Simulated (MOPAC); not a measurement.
# CaI2 at PM7: moving one setting at a time, part 2 of 2

Aim: start from a run with usual settings and see what each changed setting does to the results.

MOPAC 23.2.5. Earlier steps stand in the parts before.

**6. Change: method = PM3**

run.mop reads:

```
PM3 1SCF GRADIENTS AUX(PRECISION=6) THREADS=1
crystal as a cluster of 3x3x2 conventional cells

Ca 0.000000 1 0.000000 1 0.000000 1
I 0.000000 1 2.579599 1 1.771847 1
I 2.233998 1 1.289799 1 5.201335 1
Ca 0.000000 1 0.000000 1 6.973183 1
I 0.000000 1 2.579599 1 8.745030 1
I 2.233998 1 1.289799 1 12.174518 1
Ca -2.233998 1 3.869398 1 0.000000 1
I -2.233998 1 6.448997 1 1.771847 1
I -0.000000 1 5.159197 1 5.201335 1
Ca -2.233998 1 3.869398 1 6.973183 1
I -2.233998 1 6.448997 1 8.745030 1
I -0.000000 1 5.159197 1 12.174518 1
Ca -4.467996 1 7.738796 1 0.000000 1
I -4.467996 1 10.318395 1 1.771847 1
I -2.233998 1 9.028596 1 5.201335 1
Ca -4.467996 1 7.738796 1 6.973183 1
I -4.467996 1 10.318395 1 8.745030 1
I -2.233998 1 9.028596 1 12.174518 1
Ca 4.467996 1 0.000000 1 0.000000 1
I 4.467996 1 2.579599 1 1.771847 1
I 6.701994 1 1.289799 1 5.201335 1
Ca 4.467996 1 0.000000 1 6.973183 1
I 4.467996 1 2.579599 1 8.745030 1
I 6.701994 1 1.289799 1 12.174518 1
Ca 2.233998 1 3.869398 1 0.000000 1
I 2.233998 1 6.448997 1 1.771847 1
I 4.467996 1 5.159197 1 5.201335 1
Ca 2.233998 1 3.869398 1 6.973183 1
I 2.233998 1 6.448997 1 8.745030 1
I 4.467996 1 5.159197 1 12.174518 1
Ca 0.000000 1 7.738796 1 0.000000 1
I 0.000000 1 10.318395 1 1.771847 1
I 2.233998 1 9.028596 1 5.201335 1
Ca 0.000000 1 7.738796 1 6.973183 1
I 0.000000 1 10.318395 1 8.745030 1
I 2.233998 1 9.028596 1 12.174518 1
Ca 8.935992 1 0.000000 1 0.000000 1
I 8.935992 1 2.579599 1 1.771847 1
I 11.169990 1 1.289799 1 5.201335 1
Ca 8.935992 1 0.000000 1 6.973183 1
I 8.935992 1 2.579599 1 8.745030 1
I 11.169990 1 1.289799 1 12.174518 1
Ca 6.701994 1 3.869398 1 0.000000 1
I 6.701994 1 6.448997 1 1.771847 1
I 8.935992 1 5.159197 1 5.201335 1
Ca 6.701994 1 3.869398 1 6.973183 1
I 6.701994 1 6.448997 1 8.745030 1
I 8.935992 1 5.159197 1 12.174518 1
Ca 4.467996 1 7.738796 1 0.000000 1
I 4.467996 1 10.318395 1 1.771847 1
I 6.701994 1 9.028596 1 5.201335 1
Ca 4.467996 1 7.738796 1 6.973183 1
I 4.467996 1 10.318395 1 8.745030 1
I 6.701994 1 9.028596 1 12.174518 1
Tv 13.403988 1 0.000000 1 0.000000 1
Tv -6.701994 1 11.608194 1 0.000000 1
Tv 0.000000 1 0.000000 1 13.946365 1
```

Launch:

```bash
$ mopac run.mop
```

The log of the run (excerpt; [...] marks lines left out):

```text
[...]
           Empirical Formula: Ca18 I36  =    54 atoms
[...]
     SCF FIELD WAS ACHIEVED
[...]
                                                       MOPAC v23.2.5 Linux
          FINAL HEAT OF FORMATION =      -1398.52914 KCAL/MOL =   -5851.44590 KJ/MOL
          H.o.F. per unit cell    =        -77.69606 KCAL, for 18 unit cells, unit cell = Ca1 I2
          GRADIENT NORM           =        315.70140          =       42.96152 PER ATOM
          IONIZATION POTENTIAL    =          9.261102 EV
          HOMO LUMO ENERGIES (EV) =         -9.261 -3.050
          NO. OF FILLED LEVELS    =        144
          MOLECULAR WEIGHT        =       5290.0020         POINT GROUP:  C1
          VOLUME OF UNIT CELL     =       2170.000 CUBIC ANGSTROMS
          DENSITY                 =          4.048 GRAMS/CC
                              A   =         13.404 ANGSTROMS
                              B   =         13.404 ANGSTROMS
                              C   =         13.946 ANGSTROMS
[...]
              NET ATOMIC CHARGES AND DIPOLE CONTRIBUTIONS
  ATOM NO.   TYPE          CHARGE      No. of ELECS.   s-Pop       p-Pop
    1         Ca           0.658735        1.3413     0.31789     1.02338
    2          I          -0.329333        7.3293     1.52200     5.80734
    3          I          -0.329447        7.3294     1.52217     5.80728
    4         Ca           0.658736        1.3413     0.31789     1.02337
    5          I          -0.329264        7.3293     1.52188     5.80738
    6          I          -0.329342        7.3293     1.52200     5.80734
    7         Ca           0.658743        1.3413     0.31792     1.02333
    8          I          -0.329512        7.3295     1.52223     5.80729
    9          I          -0.329370        7.3294     1.52202     5.80735
   10         Ca           0.658745        1.3413     0.31792     1.02333
   11          I          -0.329410        7.3294     1.52207     5.80734
   12          I          -0.329277        7.3293     1.52189     5.80739
[...]
 * JOB ENDED NORMALLY *
[...]
```

Totals of another method or basis aren't compared here.

**7. Change: SCFCRT = 1e-2**

run.mop: that of step 6 with these lines changed.

```diff
@@ -1,2 +1,2 @@
-PM3 1SCF GRADIENTS AUX(PRECISION=6) THREADS=1
+PM7 1SCF SCFCRT=1.D-2 GRADIENTS AUX(PRECISION=6) THREADS=1
 crystal as a cluster of 3x3x2 conventional cells
```

Launch:

```bash
$ mopac run.mop
```

The log of the run (excerpt; [...] marks lines left out):

```text
[...]
           Empirical Formula: Ca18 I36  =    54 atoms
[...]
     SCF FIELD WAS ACHIEVED
[...]
                                                       MOPAC v23.2.5 Linux
          FINAL HEAT OF FORMATION =      -1967.74012 KCAL/MOL =   -8233.02464 KJ/MOL
          H.o.F. per unit cell    =       -109.31890 KCAL, for 18 unit cells, unit cell = Ca1 I2
          GRADIENT NORM           =         89.96973          =       12.24333 PER ATOM
          IONIZATION POTENTIAL    =          9.477166 EV
          HOMO LUMO ENERGIES (EV) =         -9.477 -0.591
          NO. OF FILLED LEVELS    =        144
          MOLECULAR WEIGHT        =       5290.0020         POINT GROUP:  C1
          VOLUME OF UNIT CELL     =       2170.000 CUBIC ANGSTROMS
          DENSITY                 =          4.048 GRAMS/CC
                              A   =         13.404 ANGSTROMS
                              B   =         13.404 ANGSTROMS
                              C   =         13.946 ANGSTROMS
[...]
              NET ATOMIC CHARGES AND DIPOLE CONTRIBUTIONS
  ATOM NO.   TYPE          CHARGE      No. of ELECS.   s-Pop       p-Pop       d-Pop
    1         Ca           1.265804        0.7342     0.64439     0.08980
    2          I          -0.632902        7.6329     1.94195     5.68808     0.00288
    3          I          -0.632902        7.6329     1.94195     5.68808     0.00288
    4         Ca           1.265804        0.7342     0.64439     0.08980
    5          I          -0.632902        7.6329     1.94195     5.68808     0.00288
    6          I          -0.632902        7.6329     1.94195     5.68808     0.00288
    7         Ca           1.265804        0.7342     0.64439     0.08980
    8          I          -0.632902        7.6329     1.94195     5.68808     0.00288
    9          I          -0.632902        7.6329     1.94195     5.68808     0.00288
   10         Ca           1.265804        0.7342     0.64439     0.08980
   11          I          -0.632902        7.6329     1.94195     5.68808     0.00288
   12          I          -0.632902        7.6329     1.94195     5.68808     0.00288
[...]
 * JOB ENDED NORMALLY *
[...]
```

Against the reference run the gap moves by 0.00 eV and the energy by +0.2 meV/atom.

**8. Change: cluster = 1x1x1**

run.mop reads:

```
PM7 1SCF GRADIENTS AUX(PRECISION=6) THREADS=1
crystal as a cluster of 1x1x1 conventional cells

Ca 0.000000 1 0.000000 1 0.000000 1
I 0.000000 1 2.579599 1 1.771847 1
I 2.233998 1 1.289799 1 5.201335 1
Tv 4.467996 1 0.000000 1 0.000000 1
Tv -2.233998 1 3.869398 1 0.000000 1
Tv 0.000000 1 0.000000 1 6.973183 1
```

Launch:

```bash
$ mopac run.mop
```

The log of the run:

```text
[... start of the log left out ...]
     1        Ca          0.0000      0.0000      0.0000
     2         I          0.0000      2.5796      1.7718
     3         I          2.2340      1.2898      5.2013

 General Reference for PM7:
 "Optimization of Parameters for Semiempirical Methods VI: More Modifications to the
 NDDO Approximations and Re-optimization of Parameters", J. J. P. Stewart, J. Mol. Mod., 1:32, 19 (2013)

           Empirical Formula: Ca I2  =     3 atoms

          Translation vector length 1:    4.468 Angstroms
          Translation vector length 2:    4.468 Angstroms
          Translation vector length 3:    6.973 Angstroms

          Distance between faces 2 and 3 is unreasonably small: 3.869 Angstroms, min: 4.000
          Distance between faces 1 and 3 is unreasonably small: 3.869 Angstroms, min: 4.000

          One or more translation vectors are unreasonably small
          To over-ride this safety check, add keyword 'GEO-OK'

 ******************************************************************************
 *                                                                            *
 *     Error and normal termination messages reported in this calculation     *
 *                                                                            *
 * One or more translation vectors are unreasonably small                     *
 * JOB ENDED NORMALLY                                                         *
 *                                                                            *
 ******************************************************************************

 == MOPAC DONE ==
```

The program refused the job.

**9. Change: cluster = 4x4x3**

run.mop reads:

```
PM7 1SCF GRADIENTS AUX(PRECISION=6) THREADS=1
crystal as a cluster of 4x4x3 conventional cells

Ca 0.000000 1 0.000000 1 0.000000 1
I 0.000000 1 2.579599 1 1.771847 1
I 2.233998 1 1.289799 1 5.201335 1
Ca 0.000000 1 0.000000 1 6.973183 1
I 0.000000 1 2.579599 1 8.745030 1
I 2.233998 1 1.289799 1 12.174518 1
Ca 0.000000 1 0.000000 1 13.946365 1
I 0.000000 1 2.579599 1 15.718213 1
I 2.233998 1 1.289799 1 19.147700 1
Ca -2.233998 1 3.869398 1 0.000000 1
[... 133 more atoms ...]
I 8.935992 1 12.897994 1 19.147700 1
Tv 17.871984 1 0.000000 1 0.000000 1
Tv -8.935992 1 15.477592 1 0.000000 1
Tv 0.000000 1 0.000000 1 20.919548 1
```

Launch:

```bash
$ mopac run.mop
```

The log of the run (excerpt; [...] marks lines left out):

```text
[...]
           Empirical Formula: Ca48 I96  =   144 atoms
[...]
     SCF FIELD WAS ACHIEVED
[...]
                                                       MOPAC v23.2.5 Linux
          FINAL HEAT OF FORMATION =      -5250.52143 KCAL/MOL =  -21968.18168 KJ/MOL
          H.o.F. per unit cell    =       -109.38586 KCAL, for 48 unit cells, unit cell = Ca1 I2
          GRADIENT NORM           =        159.47344          =       13.28945 PER ATOM
          IONIZATION POTENTIAL    =          9.474929 EV
          HOMO LUMO ENERGIES (EV) =         -9.475 -0.591
          NO. OF FILLED LEVELS    =        384
          MOLECULAR WEIGHT        =      14106.6720         POINT GROUP:  C1
          VOLUME OF UNIT CELL     =       5786.667 CUBIC ANGSTROMS
          DENSITY                 =          4.048 GRAMS/CC
                              A   =         17.872 ANGSTROMS
                              B   =         17.872 ANGSTROMS
                              C   =         20.920 ANGSTROMS
[...]
              NET ATOMIC CHARGES AND DIPOLE CONTRIBUTIONS
  ATOM NO.   TYPE          CHARGE      No. of ELECS.   s-Pop       p-Pop       d-Pop
    1         Ca           1.260504        0.7395     0.64501     0.09449
    2          I          -0.630252        7.6303     1.94213     5.68524     0.00288
    3          I          -0.630252        7.6303     1.94213     5.68524     0.00288
    4         Ca           1.260504        0.7395     0.64501     0.09449
    5          I          -0.630252        7.6303     1.94213     5.68524     0.00288
    6          I          -0.630252        7.6303     1.94213     5.68524     0.00288
    7         Ca           1.260504        0.7395     0.64501     0.09449
    8          I          -0.630252        7.6303     1.94213     5.68524     0.00288
    9          I          -0.630252        7.6303     1.94213     5.68524     0.00288
   10         Ca           1.260504        0.7395     0.64501     0.09449
   11          I          -0.630252        7.6303     1.94213     5.68524     0.00288
   12          I          -0.630252        7.6303     1.94213     5.68524     0.00288
[...]
 * JOB ENDED NORMALLY *
[...]
```

Against the reference run the gap moves by 0.00 eV and the energy by -0.8 meV/atom. Another cluster folds other k-points onto the zone centre, and changes which images the real-space sums reach.

**10. Results**

The summary covers parts 1 to 2.

| change | ends | gap (eV) | energy (meV/atom) | pressure (GPa) |
| --- | --- | --- | --- | --- |
| none | converged | 8.88 | 0 | – |
| method = PM6-D3H4 | converged | -1.90 | – | – |
| CUTOFP = 10 | converged | +0.38 | -82.5 | – |
| method = AM1 | converged | -0.83 | – | – |
| method = PM3 | converged | -2.67 | – | – |
| SCFCRT = 1e-2 | converged | 0.00 | +0.2 | – |
| cluster = 1x1x1 | refused | – | – | – |
| cluster = 4x4x3 | converged | 0.00 | -0.8 | – |

The first row holds values, the others changes from it. Keys are the program's: temperature in eV (tblite) or K (CP2K), cutoffs in Ry, CUTOFP in Å. Among the numerical settings, CUTOFP = 10 moves the energy most (-82.5 meV/atom). 1 of the 7 changes gave no result. The changed runs test settings; they are no properties of the crystal.
